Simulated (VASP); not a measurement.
BiTeI: density of states with PBE

Crystal: BiTeI.

```
Te I Bi
1.0
     4.32322    0.06314    0.03257
    -2.10693    3.71134   -0.08272
     0.05123   -0.12064    6.66315
Te I Bi
1 1 1
Direct
  0.72288 0.31689 0.40841
  0.37999 0.68123 0.70820
  0.01689 0.03221 0.02141
```

The cell was built by a generator and needn't be a form met in nature.

```json
{
  "Program": "VASP 6.6.1",
  "Task": "density of states",
  "Functional": "PBE",
  "Potentials or basis": "VASP PAW PBE potentials, release 64 (Te, I, Bi_d)",
  "Cutoff": "520 eV",
  "k mesh": "5 × 5 × 3, shifted",
  "Occupations": "fermi-dirac, width 0.1 eV",
  "Spin": "no spin polarisation",
  "Dipole correction": "no",
  "k mesh for the DOS": "8 × 8 × 5",
  "Occupations for the DOS": "tetrahedron",
  "Further INCAR settings": "ALGO = Fast; EDIFF = 1e-06"
}
```

```
Valence electrons inside the program's atomic spheres : Te 3.31; I 4.23; Bi 12.60
```

Levels at points of the mesh, in eV from the Fermi level:
| k point | band 11 | band 12 | band 13 | band 14 | band 15 | band 16 | band 17 | band 18 |
| --- | --- | --- | --- | --- | --- | --- | --- | --- |
| (0.00, 0.00, 0.00) | -2.71 | -1.98 | -0.51 | -0.20 | 1.44 | 1.66 | 2.42 | 5.11 |
| (0.50, 0.00, 0.00) | -3.70 | -2.89 | -0.27 | -0.04 | 0.67 | 0.90 | 2.73 | 3.20 |
| (0.00, 0.50, 0.00) | -3.83 | -2.93 | -0.36 | -0.09 | 0.68 | 0.75 | 2.48 | 3.10 |
| (0.50, 0.50, 0.00) | -4.02 | -3.04 | -0.56 | -0.11 | 0.01 | 0.63 | 3.01 | 3.21 |

States per cell in windows of 1 eV (zero at the Fermi level; states under -8 eV left out):
```tsv
from (eV)	total	I2_p	Bi3_p	Te1_p	I2_d	Bi3_s	Te1_s
-8.0	0.00	0.00	0.00	0.00	0.00	0.00	0.00
-7.0	0.00	0.00	0.00	0.00	0.00	0.00	0.00
-6.0	0.53	0.15	0.04	0.04	0.00	0.00	0.00
-5.0	2.99	0.95	0.18	0.22	0.00	0.03	0.03
-4.0	2.39	0.95	0.10	0.15	0.00	0.03	0.03
-3.0	1.00	0.09	0.15	0.17	0.01	0.01	0.01
-2.0	2.27	0.19	0.32	0.46	0.02	0.03	0.03
-1.0	2.83	0.25	0.30	0.81	0.02	0.02	0.01
0.0	1.31	0.14	0.35	0.17	0.01	0.00	0.01
1.0	3.15	0.39	0.88	0.47	0.03	0.01	0.01
2.0	1.54	0.24	0.41	0.26	0.01	0.00	0.00
3.0	0.37	0.00	0.02	0.01	0.02	0.00	0.00
4.0	1.41	0.01	0.06	0.04	0.11	0.00	0.00
5.0	0.22	0.00	0.01	0.01	0.02	0.00	0.00
```

Wall time 4.3 min on 1 thread of Intel(R) Xeon(R) Platinum 8488C (Sapphire Rapids) (shared host), peak memory 0.48 GiB.

Caveat: spin-orbit coupling is left out, which moves the levels of the heavy elements.
